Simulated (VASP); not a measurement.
# Al2GaN3 (P6_3mc) in VASP: density of states with PBE

Aim: the density of states of Al2GaN3 with PBE.

Program: VASP 6.6.1. These are calculated values, not measurements. Logs are shortened: lines on timing, memory, paths and dates and some standing lists are left out, and cuts for length are marked.

## (1) Starting point

It takes space group P6_3mc (No. 186, hexagonal). Conventional cell: a = 3.157 Å, b = 3.157 Å, c = 15.305 Å, α = 90.00°, β = 90.00°, γ = 120.00°. Al (site symmetry 3m) has 4 N at 1.91 Å as nearest neighbours. Al (site symmetry 3m) has 4 N at 1.91 to 1.92 Å as nearest neighbours. Ga (site symmetry 3m) is surrounded by 4 N at 1.94 to 1.99 Å. N (site symmetry 3m) has 3 Al at 1.91 Å and 1 Ga at 1.99 Å as nearest neighbours. N (site symmetry 3m) has 4 Al at 1.91 to 1.92 Å as nearest neighbours. Around N (site symmetry 3m) lie 1 Al at 1.91 Å and 3 Ga at 1.94 Å.

The cell was built by a generator and needn't be a form met in nature.

## (2) Density of states, PBE

The input, POSCAR:

```
Al2GaN3                                 
1.0
    3.1572031821      0.0000000000      0.0000000000
   -1.5786015961      2.7342181654      0.0000000000
    0.0000000000      0.0000000000     15.3054311272
  Al              Ga              N             
     4     2     6
Direct
     0.6666666699999979    0.3333333300000021    0.1684091910847059
     0.6666666699999979    0.3333333300000021    0.8317464675985846
     0.3333333300000021    0.6666666699999979    0.6684091910847059
     0.3333333300000021    0.6666666699999979    0.3317464675985846
     0.3333333300000021    0.6666666699999979    0.0006710384157103
     0.6666666699999979    0.3333333300000021    0.5006710384157103
     0.3333333300000021    0.6666666699999979    0.1304555106019123
     0.3333333300000021    0.6666666699999979    0.7932283976455352
     0.6666666699999979    0.3333333300000021    0.9565040446535491
     0.6666666699999979    0.3333333300000021    0.6304555106019123
     0.6666666699999979    0.3333333300000021    0.2932283976455352
     0.3333333300000021    0.6666666699999979    0.4565040446535491
```

The input, INCAR.step1:

```
PREC     = Accurate       # precision mode
ENCUT    = 520            # plane-wave cutoff, eV
EDIFF    = 1E-6           # SCF threshold, eV
ISMEAR   = 0              # smearing method
SIGMA    = 0.03           # smearing width, eV
LREAL    = False          # projectors in reciprocal space
LASPH    = True           # aspherical terms in the spheres
NELM     = 60             # most SCF steps
ALGO     = Fast           # electronic algorithm
ISIF     = 2              # what is computed and relaxed
LWAVE    = False          # write WAVECAR
LCHARG   = True           # write CHGCAR
GGA      = PE             # functional
KPAR     = 4
```

The input, KPOINTS.step1:

```
regular mesh
0
Gamma
  10 10 2
```

The input, INCAR.step2:

```
PREC     = Accurate       # precision mode
ENCUT    = 520            # plane-wave cutoff, eV
EDIFF    = 1E-6           # SCF threshold, eV
ISMEAR   = -5             # smearing method
SIGMA    = 0.03           # smearing width, eV
LREAL    = False          # projectors in reciprocal space
LASPH    = True           # aspherical terms in the spheres
NELM     = 60             # most SCF steps
ALGO     = Fast           # electronic algorithm
ISIF     = 2              # what is computed and relaxed
LWAVE    = False          # write WAVECAR
LCHARG   = False          # write CHGCAR
GGA      = PE             # functional
LORBIT   = 11             # projections on sites
KPAR     = 4            
NEDOS    = 2001           # points of the DOS
ICHARG   = 11             # starting density
```

The input, KPOINTS.step2:

```
regular mesh
0
Gamma
  15 15 3
```

Potentials or basis: VASP PAW PBE potentials, release 64 (Al, Ga_d, N).

Started as:

```console
$ cat potpaw_PBE.64/Al/POTCAR potpaw_PBE.64/Ga_d/POTCAR potpaw_PBE.64/N/POTCAR > POTCAR
$ cp INCAR.step1 INCAR
$ cp KPOINTS.step1 KPOINTS
$ mpirun -np 4 vasp_std > vasp.out
$ cp INCAR.step2 INCAR
$ cp KPOINTS.step2 KPOINTS
$ mpirun -np 4 vasp_std > vasp.out
```

OUTCAR:

```text
PREC = Accurate
   ENCUT = 520
   EDIFF = 1E-6
   ISMEAR = -5
   LREAL = False
   LASPH = True
   NELM = 60
   ISIF = 2
   GGA = PE
   LORBIT = 11
   ICHARG = 11

 ion  position               nearest neighbor table
   1  0.667  0.333  0.168-  11 1.91   7 1.91   7 1.91   7 1.91   4 3.09   4 3.09   4 3.09
   2  0.667  0.333  0.832-   9 1.91   8 1.92   8 1.92   8 1.92   3 3.09   3 3.09   3 3.09
   3  0.333  0.667  0.668-   8 1.91  10 1.91  10 1.91  10 1.91   2 3.09   2 3.09   2 3.09
   4  0.333  0.667  0.332-  12 1.91  11 1.92  11 1.92  11 1.92   1 3.09   1 3.09   1 3.09
   5  0.333  0.667  0.001-   9 1.94   9 1.94   9 1.94   7 1.99
   6  0.667  0.333  0.501-  12 1.94  12 1.94  12 1.94  10 1.99
   7  0.333  0.667  0.130-   1 1.91   1 1.91   1 1.91   5 1.99
   8  0.333  0.667  0.793-   3 1.91   2 1.92   2 1.92   2 1.92
   9  0.667  0.333  0.957-   2 1.91   5 1.94   5 1.94   5 1.94
  10  0.667  0.333  0.630-   3 1.91   3 1.91   3 1.91   6 1.99
  11  0.667  0.333  0.293-   1 1.91   4 1.92   4 1.92   4 1.92
  12  0.333  0.667  0.457-   4 1.91   6 1.94   6 1.94   6 1.94

  LATTYP: Found a hexagonal cell.
 ALAT       =     3.1572031821
 C/A-ratio  =     4.8477814839

  Lattice vectors:

 A1 = (   3.1572031821,   0.0000000000,   0.0000000000)
 A2 = (  -1.5786015961,   2.7342181654,   0.0000000000)
 A3 = (   0.0000000000,   0.0000000000,  15.3054311272)

Analysis of symmetry for initial positions (statically):
=====================================================================
 Subroutine PRICEL returns:
 Original cell was already a primitive cell.

 Routine SETGRP: Setting up the symmetry group for a
 hexagonal supercell.

 Subroutine GETGRP returns: Found 12 space group operations
 (whereof  6 operations were pure point group operations)
 out of a pool of 24 trial point group operations.

The static configuration has the point symmetry C_3v.
 The point group associated with its full space group is C_6v.

Analysis of symmetry for dynamics (positions and initial velocities):
=====================================================================
 Subroutine PRICEL returns:
 Original cell was already a primitive cell.

 Routine SETGRP: Setting up the symmetry group for a
 hexagonal supercell.

 Subroutine GETGRP returns: Found 12 space group operations
 (whereof  6 operations were pure point group operations)
 out of a pool of 24 trial point group operations.

The dynamic configuration has the point symmetry C_3v.
 The point group associated with its full space group is C_6v.

 Subroutine INISYM returns: Found 12 space group operations
 (whereof  6 operations are pure point group operations),
 and found     1 'primitive' translations

----------------------------------------------------------------------------------------

                                     Primitive cell

  volume of cell :     132.1239

  direct lattice vectors                    reciprocal lattice vectors
     3.157203182  0.000000000  0.000000000     0.316736029  0.182867632  0.000000000
    -1.578601596  2.734218165  0.000000000     0.000000000  0.365735263  0.000000000
     0.000000000  0.000000000 15.305431127     0.000000000  0.000000000  0.065336284

  length of vectors
     3.157203182  3.157203189 15.305431127     0.365735264  0.365735263  0.065336284

  position of ions in fractional coordinates (direct lattice)
     0.666666670  0.333333330  0.168409191
     0.666666670  0.333333330  0.831746468
     0.333333330  0.666666670  0.668409191
     0.333333330  0.666666670  0.331746468
     0.333333330  0.666666670  0.000671038
     0.666666670  0.333333330  0.500671038
     0.333333330  0.666666670  0.130455511
     0.333333330  0.666666670  0.793228398
     0.666666670  0.333333330  0.956504045
     0.666666670  0.333333330  0.630455511
     0.666666670  0.333333330  0.293228398
     0.333333330  0.666666670  0.456504045

  ion indices of the primitive-cell ions
   primitive index   ion index
                 1           1
                 2           2
                 3           3
                 4           4
                 5           5
                 6           6
                 7           7
                 8           8
                 9           9
                10          10
                11          11
                12          12

----------------------------------------------------------------------------------------

 KPOINTS: regular mesh

Automatic generation of k-mesh.
 Grid dimensions read from file:
 generate k-points for:   15   15    3

 Generating k-lattice:

  Cartesian coordinates                     Fractional coordinates (reciprocal lattice)
     0.021115735  0.012191175  0.000000000     0.066666667  0.000000000  0.000000000
     0.000000000  0.024382351  0.000000000     0.000000000  0.066666667  0.000000000
     0.000000000  0.000000000  0.021778761     0.000000000  0.000000000  0.333333333

  Length of vectors
     0.024382351  0.024382351  0.021778761

  Shift w.r.t. Gamma in fractional coordinates (k-lattice)
     0.000000000  0.000000000  0.000000000

 TETIRR: Found    576 inequivalent tetrahedra from     4050

 Subroutine IBZKPT returns following result:
 ===========================================

 Found     54 irreducible k-points:

 Following reciprocal coordinates:
            Coordinates               Weight
  0.000000  0.000000  0.000000      1.000000
  0.066667  0.000000  0.000000      6.000000
  0.133333  0.000000  0.000000      6.000000
  0.200000  0.000000  0.000000      6.000000
  0.266667  0.000000  0.000000      6.000000
  0.333333  0.000000  0.000000      6.000000
[... 16 lines left out ...]
  0.333333  0.200000  0.000000     12.000000
  0.400000  0.200000  0.000000      6.000000
 [... further k-points ...]
   k-points           NKPTS =     54   k-points in BZ     NKDIM =     54   number of bands    NBANDS=     41
   number of dos      NEDOS =   2001   number of ions     NIONS =     12
   total plane-waves  NPLWV =  69120
   dimension x,y,z NGX =    24 NGY =   24 NGZ =  120
   dimension x,y,z NGXF=    48 NGYF=   48 NGZF=  240
   ions per type =               4   2   6
   NGX,Y,Z   is equivalent  to a cutoff of  12.64, 12.64, 13.03 a.u.
   NGXF,Y,Z  is equivalent  to a cutoff of  25.27, 25.27, 26.07 a.u.
 SYSTEM =  unknown system
   PREC   = accura    normal or accurate (medium, high low for compatibility)
   ISTART =      0    job   : 0-new  1-cont  2-samecut
   ICHARG =     11    charge: 1-file 2-atom 10-const
   ISPIN  =      1    spin polarized calculation?
   LNONCOLLINEAR =      F non collinear calculations
   LSORBIT =      F    spin-orbit coupling
   LASPH  =      T    aspherical Exc in radial PAW
   ENCUT  =  520.0 eV  38.22 Ry    6.18 a.u.   5.87  5.87 28.46*2*pi/ulx,y,z
   NELM   =     60;   NELMIN=  2; NELMDL=  0     # of ELM steps
   EDIFF  = 0.1E-05   stopping-criterion for ELM
   LREAL  =      F    real-space projection
[... 7 lines left out ...]
   TEBEG  =    0.0;   TEEND  =   0.0 temperature during run
   PSTRESS=    0.0 pullay stress
   NELECT =      68.0000    total number of electrons
   NUPDOWN=      -1.0000    fix difference up-down
   EMIN   =  10.00;   EMAX   =-10.00  energy-range for DOS
   EFERMI =   0.00;   METHOD = LEGACY
   ISMEAR =    -5;   SIGMA  =   0.03  broadening in eV -4-tet -1-fermi 0-gaus
   EFERMI_NEDOS =   21; number of points for ismear=-14 and -15
   IALGO  =     68    algorithm
   IMIX   =      4    mixing-type and parameters
     AMIX     =   0.40;   BMIX     =  1.00
     AMIX_MAG =   1.60;   BMIX_MAG =  1.00
  volume/ion in A,a.u.               =      11.01        74.30
  Fermi-wavevector in a.u.,A,eV,Ry     =   1.311950  2.479227 23.418532  1.721214
  Thomas-Fermi vector in A             =   2.442376
   LORBIT       =     11    0 simple, 1 ext, 2 COOP (PROOUT), +10 PAW based schemes
   GGA     = PE    functional components
   LHFCALC =     F    Hartree Fock is set to
   AEXX    =    0.0000 exact exchange contribution
   IVDW    =     0    specifies the selected vdW correction
   LEPSILON=     F    determine dielectric tensor
   LRPA    =     F    only Hartree local field effects (RPA)
 non-spin polarized calculation
 RMM-DIIS sequential band-by-band and
 Fermi weights with tetrahedron method with Bloechl corrections
  energy-cutoff  :      520.00
  volume of cell :      132.12
 maximum number of plane-waves:      3588
 NGX is ok and might be reduce to    24

 number of electron      68.0000029 magnetization

 Free energy of the ion-electron system (eV)
  ---------------------------------------------------
  ext. energy  EPLUGINS =         0.00000000
  ---------------------------------------------------
  free energy    TOTEN  =       -83.78932694 eV

  energy without entropy =      -83.78932694  energy(sigma->0) =      -83.78932694

 E-fermi :   5.7386     XC(G=0): -11.0777

 val. band max:        5.7344459771   @ k =   0.0000   0.0000   0.0000
 cond. band min:       8.7700233695   @ k =   0.0000   0.0000   0.0000
 fundamental gap:      3.0355773924
 Fermi energy:         5.7385576589

 k-point     1 :       0.0000    0.0000    0.0000
  band No.  band energies     occupation
      1      -9.6986      2.00000
      2      -9.4601      2.00000
      3      -9.2301      2.00000
      4      -8.8650      2.00000
      5      -8.1985      2.00000
      6      -8.1737      2.00000
[... 1045 lines left out ...]
     40      12.9587      0.00000
     41      13.4996      0.00000

 [... further k-points ...]

------------------------ aborting loop because EDIFF is reached ----------------------------------------

  FORCE on cell =-STRESS in cart. coord.  units (eV):
  Direction    XX          YY          ZZ          XY          YZ          ZX
  --------------------------------------------------------------------------------------
  -------------------------------------------------------------------------------------
  Total       -0.2718373     -0.2718373     -0.2504905      0.0000000      0.0000000      0.0000000
  in kB       -3.2963884     -3.2963885     -3.0375302      0.0000000      0.0000000      0.0000000
  external PRESSURE =      -3.2101024 kB  Pullay stress =       0.0000000 kB

 VOLUME and BASIS-vectors are now :
 -----------------------------------------------------------------------------
  energy-cutoff  :      520.00
  volume of cell :      132.12
      direct lattice vectors                 reciprocal lattice vectors
     3.157203182  0.000000000  0.000000000     0.316736029  0.182867632  0.000000000
    -1.578601596  2.734218165  0.000000000     0.000000000  0.365735263  0.000000000
     0.000000000  0.000000000 15.305431127     0.000000000  0.000000000  0.065336284

 POSITION                                       TOTAL-FORCE (eV/Angst)
 -----------------------------------------------------------------------------------
      1.57860      0.91141      2.57758         0.000000      0.000000      0.002966
      1.57860      0.91141     12.73024         0.000000      0.000000     -0.003137
     -0.00000      1.82281     10.23029         0.000000     -0.000000      0.002966
     -0.00000      1.82281      5.07752         0.000000     -0.000000     -0.003137
     -0.00000      1.82281      0.01027         0.000000     -0.000000     -0.004986
      1.57860      0.91141      7.66299        -0.000000      0.000000     -0.004986
     -0.00000      1.82281      1.99668         0.000000      0.000000     -0.000029
     -0.00000      1.82281     12.14070         0.000000      0.000000      0.001139
      1.57860      0.91141     14.63971         0.000000     -0.000000      0.004047
      1.57860      0.91141      9.64939        -0.000000      0.000000     -0.000029
      1.57860      0.91141      4.48799        -0.000000     -0.000000      0.001139
     -0.00000      1.82281      6.98699         0.000000      0.000000      0.004047
 -----------------------------------------------------------------------------------
    total drift:                               -0.000028      0.000015     -0.000429

  FREE ENERGIE OF THE ION-ELECTRON SYSTEM (eV)
  ---------------------------------------------------
  free  energy   TOTEN  =       -83.7893269390 eV

  energy  without entropy=      -83.7893269390  energy(sigma->0) =      -83.78932694

 total charge

# of ion       s       p       d       tot
------------------------------------------
    1        0.365   0.426   0.000   0.791
    2        0.364   0.422   0.000   0.786
    3        0.365   0.426   0.000   0.791
    4        0.364   0.422   0.000   0.786
    5        0.785   0.895  10.180  11.860
    6        0.785   0.895  10.180  11.860
    7        1.222   2.583   0.000   3.805
    8        1.221   2.614   0.000   3.835
    9        1.224   2.553   0.000   3.777
   10        1.222   2.583   0.000   3.805
   11        1.221   2.614   0.000   3.835
   12        1.224   2.553   0.000   3.777
--------------------------------------------------
tot         10.363  18.985  20.360  49.708
```

Wall time 76 s (4 MPI ranks of AMD EPYC 9R45 (Zen 5), shared host); peak memory 0.37 GiB.

What came out:

```
Valence electrons inside the program's atomic spheres : Al 0.79; Ga 11.86; N 3.81, 3.83, 3.78
```

States per cell in windows of 1 eV (zero at the valence-band top; states under -8 eV left out):
| from (eV) | total | N8_p | N11_p | N7_p | N10_p | N9_p | N12_p |
| --- | --- | --- | --- | --- | --- | --- | --- |
| -8.0 | 0.00 | 0.00 | 0.00 | 0.00 | 0.00 | 0.00 | 0.00 |
| -7.0 | 0.51 | 0.01 | 0.01 | 0.02 | 0.02 | 0.04 | 0.04 |
| -6.0 | 5.29 | 0.20 | 0.20 | 0.26 | 0.26 | 0.31 | 0.31 |
| -5.0 | 4.53 | 0.31 | 0.31 | 0.27 | 0.27 | 0.15 | 0.15 |
| -4.0 | 4.55 | 0.31 | 0.31 | 0.28 | 0.28 | 0.26 | 0.26 |
| -3.0 | 6.64 | 0.50 | 0.50 | 0.53 | 0.53 | 0.42 | 0.42 |
| -2.0 | 10.32 | 0.96 | 0.96 | 0.89 | 0.89 | 0.78 | 0.78 |
| -1.0 | 4.48 | 0.35 | 0.35 | 0.35 | 0.35 | 0.56 | 0.56 |
| 0.0 | 0.00 | 0.00 | 0.00 | 0.00 | 0.00 | 0.00 | 0.00 |
| 1.0 | 0.00 | 0.00 | 0.00 | 0.00 | 0.00 | 0.00 | 0.00 |
| 2.0 | 0.00 | 0.00 | 0.00 | 0.00 | 0.00 | 0.00 | 0.00 |
| 3.0 | 0.11 | 0.00 | 0.00 | 0.00 | 0.00 | 0.00 | 0.00 |
| 4.0 | 1.12 | 0.02 | 0.02 | 0.02 | 0.02 | 0.03 | 0.03 |
| 5.0 | 5.46 | 0.09 | 0.09 | 0.11 | 0.11 | 0.13 | 0.13 |
| 6.0 | 4.33 | 0.10 | 0.10 | 0.11 | 0.11 | 0.10 | 0.10 |
| 7.0 | 2.52 | 0.06 | 0.06 | 0.07 | 0.07 | 0.10 | 0.10 |
